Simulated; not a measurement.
# CsBr: changes ranked by their effect on the pressure

```
CELL_PARAMETERS angstrom
0.00000 3.69216 3.69216
3.69216 0.00000 3.69216
3.69216 3.69216 0.00000
ATOMIC_POSITIONS crystal
Cs 0.00000 0.00000 0.00000
Br 0.50000 0.50000 0.50000
```

Atom numbers follow the list: Cs1, Br2.

The cell was built from the rocksalt type and relaxed in the same program, and has space group Fm-3m; it needn't be a known or the stable phase.

All numbers below come from DFT, PBE, all-electron LAPW, scalar-relativistic.

Numerical set-up: a Γ-centred 10×10×10 k mesh, Fermi–Dirac smearing of 0.03 eV, basis error target 1 meV/atom, no spin polarisation.

Spin–orbit coupling is off unless a change turns it on.

In this reference run the pressure is 0.0 GPa (positive in compression). Each change below is made alone, on the same k mesh, with fractional coordinates held unless an atom is moved; x, y and z are the Cartesian axes.

(1) One change shifts the pressure by +0.2 GPa. Which?
A. volume scaled by 1.025
B. functional lda
C. functional pbesol
D. no relativity

Results:

(1) D. The others give: functional lda, -1.7 GPa; volume scaled by 1.025, -0.2 GPa; functional pbesol, -0.8 GPa.

Cost: 5 timed runs behind this (inputs of 2 atoms) needed 10 to 15 s of wall time each (median 13 s), on one thread (processor not recorded). The program was a development build.
